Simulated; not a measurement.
# FeN: levels along high-symmetry lines

```
Fe N
1.0
     0.00000    2.01490    2.01490
     2.01490    0.00000    2.01490
     2.01490    2.01490    0.00000
Fe N
1 1
Direct
  0.00000 0.00000 0.00000
  0.50000 0.50000 0.50000
```

Atoms are numbered in the order listed.

The structure comes from a relaxation in the same program, started in the rocksalt type, and has space group Fm-3m. Whether it is a known phase or the ground state wasn't checked.

Other magnetic orders may lie lower; this is the state that the run reached.

All numbers below come from DFT, PBE, all-electron LAPW, scalar-relativistic.

The runs use a Γ-centred 14×14×14 k mesh, Fermi–Dirac smearing of 0.05 eV, basis error target 0.25 meV/atom, spin-polarised from start moments Fe1 3 μB, ending with a cell moment of 1.75 μB.

Points in fractions of the reciprocal vectors of this cell: Γ (0, 0, 0), X (0.5, 0, 0.5), U (0.625, 0.25, 0.625), K (0.375, 0.375, 0.75), L (0.5, 0.5, 0.5), W (0.5, 0.25, 0.75). The path joins them by straight lines in the order Γ–X–U–K–Γ–L–W–X; legs that retrace an earlier one aren't tabulated. Energies are in eV from the Fermi level.

(1) Metal or insulator at this level of theory?

(2) Tabulate bands 8 to 14 of the spin-down channel, counted from the lowest band of the run, along the path.

Results:

(1) No gap opens: metallic or semimetallic.

(2) 
```csv
k (1/Å),point,band 8,band 9,band 10,band 11,band 12,band 13,band 14
0.00,Γ,-1.48,-1.48,-1.43,-1.43,-1.43,-1.16,-1.16
0.22,,-2.16,-2.16,-1.58,-1.13,-0.70,-0.70,0.15
0.45,,-2.72,-2.72,-1.84,-1.04,-0.01,-0.01,1.18
0.67,,-3.11,-3.11,-2.21,-0.90,0.49,0.49,1.81
0.89,,-3.32,-3.32,-2.60,-0.75,0.70,0.70,2.07
1.11,,-3.38,-3.38,-2.93,-0.62,0.67,0.67,1.97
1.34,,-3.36,-3.36,-3.15,-0.52,0.54,0.54,1.62
1.56,X,-3.34,-3.34,-3.23,-0.48,0.47,0.47,1.41
1.64,,-3.68,-3.39,-2.91,-0.41,0.46,0.47,1.42
1.72,,-4.10,-3.54,-2.57,-0.20,0.45,0.49,1.42
1.80,,-4.54,-3.74,-2.25,0.11,0.42,0.51,1.43
1.87,,-4.99,-3.97,-1.95,0.39,0.48,0.54,1.43
1.95,,-5.44,-4.21,-1.65,0.34,0.58,0.88,1.43
2.03,,-5.88,-4.44,-1.36,0.29,0.62,1.31,1.42
2.11,U,-6.29,-4.64,-1.08,0.23,0.66,1.39,1.75
2.25,,-6.36,-4.81,-0.87,0.18,0.65,1.38,1.93
2.38,,-6.23,-5.05,-0.58,0.11,0.61,1.39,2.01
2.52,,-6.09,-5.24,-0.29,-0.04,0.57,1.41,2.03
2.66,,-6.09,-5.24,-0.29,-0.04,0.57,1.41,2.03
2.79,,-6.23,-5.05,-0.58,0.11,0.61,1.39,2.01
2.93,,-6.36,-4.81,-0.87,0.18,0.65,1.38,1.93
3.07,K,-6.29,-4.64,-1.08,0.23,0.66,1.39,1.75
3.30,,-6.22,-5.11,-0.34,-0.02,0.78,1.29,2.96
3.54,,-5.65,-5.27,-0.32,0.03,0.81,1.19,3.73
3.77,,-5.10,-4.94,-0.65,-0.09,0.68,1.05,3.75
4.01,,-4.59,-4.11,-0.98,-0.47,0.37,0.73,2.98
4.25,,-3.76,-3.21,-1.24,-0.89,-0.10,0.25,1.69
4.48,,-2.65,-2.30,-1.42,-1.22,-0.72,-0.39,0.20
4.72,Γ,-1.48,-1.48,-1.43,-1.43,-1.43,-1.16,-1.16
4.91,,-2.32,-2.32,-1.38,-1.38,-0.87,-0.26,-0.26
5.10,,-3.22,-3.22,-1.19,-1.19,-0.50,0.79,0.79
5.30,,-4.00,-4.00,-0.92,-0.92,-0.20,1.78,1.78
5.49,,-4.63,-4.63,-0.60,-0.60,0.10,2.67,2.67
5.68,,-5.10,-5.10,-0.30,-0.30,0.44,3.39,3.39
5.88,,-5.38,-5.38,-0.07,-0.07,0.73,3.86,3.86
6.07,L,-5.48,-5.48,0.01,0.01,0.85,4.03,4.03
6.23,,-5.51,-5.45,-0.03,0.01,0.82,3.79,3.93
6.38,,-5.60,-5.38,-0.13,0.00,0.75,3.26,3.65
6.54,,-5.74,-5.28,-0.22,-0.02,0.68,2.65,3.21
6.70,,-5.89,-5.22,-0.26,-0.07,0.62,2.05,2.68
6.86,,-6.04,-5.25,-0.22,-0.11,0.57,1.52,2.15
7.01,,-6.14,-5.41,-0.12,-0.09,0.52,1.12,1.74
7.17,W,-6.17,-5.58,-0.06,-0.06,0.47,0.96,1.59
7.28,,-5.89,-5.50,-0.36,0.16,0.47,0.93,1.58
7.39,,-5.56,-5.26,-0.73,0.31,0.47,0.82,1.54
7.51,,-5.19,-4.88,-1.18,0.40,0.47,0.62,1.50
7.62,,-4.76,-4.42,-1.67,0.33,0.44,0.47,1.46
7.73,,-4.30,-3.92,-2.20,-0.02,0.46,0.47,1.43
7.84,,-3.81,-3.51,-2.74,-0.34,0.47,0.47,1.42
7.95,X,-3.34,-3.34,-3.23,-0.48,0.47,0.47,1.41
```

Time and hardware: the run behind this (2 atoms in its input) took 82 s of wall time on one thread (processor not recorded). The command was `dft run input.yaml --threads 1 --pin off --max-ram 3072MiB --backend cpu --events-out ev --progress --plain --runs-dir out`. The program was a development build.
